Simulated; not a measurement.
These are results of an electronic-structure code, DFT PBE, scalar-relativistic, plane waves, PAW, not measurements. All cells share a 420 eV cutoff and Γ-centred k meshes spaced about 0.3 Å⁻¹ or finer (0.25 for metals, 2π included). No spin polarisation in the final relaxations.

These are static total energies at zero pressure. All come from trial cells, and lower structures may exist.

**Question.** These unrelaxed guesses for B₂As₃ are each relaxed within their symmetry. Order them by the energy at which they end, lowest first.
1.

```
B As
1.0
     1.72500    0.99593   16.10000
    -1.72500    0.99593   16.10000
     0.00000   -1.99186   16.10000
B As
4 6
Direct
  0.60930 0.60930 0.60930
  0.88530 0.88530 0.88530
  0.39070 0.39070 0.39070
  0.11470 0.11470 0.11470
  0.65220 0.65220 0.65220
  0.92820 0.92820 0.92820
  0.20410 0.20410 0.20410
  0.34780 0.34780 0.34780
  0.07180 0.07180 0.07180
  0.79590 0.79590 0.79590
```

2.

```
B As
1.0
     3.45000    0.00000    0.00000
    -1.72500    2.98779    0.00000
     0.00000    0.00000   16.10000
B As
4 6
Direct
  0.66667 0.33333 0.82800
  0.00000 0.00000 0.65600
  0.33333 0.66667 0.17200
  0.00000 0.00000 0.34400
  0.66667 0.33333 0.95650
  0.00000 0.00000 0.78450
  0.33333 0.66667 0.61240
  0.33333 0.66667 0.04350
  0.00000 0.00000 0.21550
  0.66667 0.33333 0.38760
```

3.

```
B As
1.0
     5.10000   -3.01500    0.00000
     5.10000    3.01500    0.00000
     0.00000    0.00000    5.40000
B As
4 6
Direct
  0.67480 0.99600 0.56650
  0.00400 0.32520 0.56650
  0.99600 0.67480 0.06650
  0.32520 0.00400 0.06650
  0.75250 0.24750 0.50000
  0.07870 0.33910 0.91980
  0.66090 0.92130 0.91980
  0.24750 0.75250 0.00000
  0.92130 0.66090 0.41980
  0.33910 0.07870 0.41980
```

4.

```
B As
1.0
     3.01960    1.74337    2.42366
    -3.01960    1.74337    2.42366
     0.00000   -3.48674    2.42366
B As
2 3
Cartesian
  0.0000 0.0000 1.8177
  0.0000 0.0000 5.4532
  0.7549 -1.3075 3.6355
  0.7549 1.3075 3.6355
  -1.5098 0.0000 3.6355
```

**Answer.** 2 (ends in P-3m1, 0 meV/atom), 1 (ends in R-3m, 18 meV/atom), 3 (ends in Cmc2_1, 49 meV/atom), 4 (ends in R32, 151 meV/atom). Even the lowest end lies +0.26 eV/atom against the elements.

No dispersion correction is applied, so the spacing and binding between layers, chains or molecules are poorly described (P-3m1, R-3m), and this can change margins and order among such cells. In R32 an odd number of electrons in the primitive cell allows no gap without spin; a larger cell or a magnetic state could open one. A magnetic state wasn't ruled out in cells without spin, among them R32. With atoms moved at random, P-3m1 (by 48 meV/atom) fell into a lower structure. Without a clear test, and held by symmetry: R-3m, Cmc2_1 and R32.

Some candidate types were left out of the draw beforehand, so a known form may be missing.

Run times: 8 of the runs behind this (PBE cell relaxation; inputs of 5 to 10 atoms) took 22 s to 13 min of wall time each (median 99 s), on one thread of Arm Neoverse V2. Launch command: `dft run input.yaml --threads 1 --pin off --max-ram 2560MiB --backend cpu --events-out ev --progress --plain --runs-dir out`. The hosts were shared, and the program was a development build.
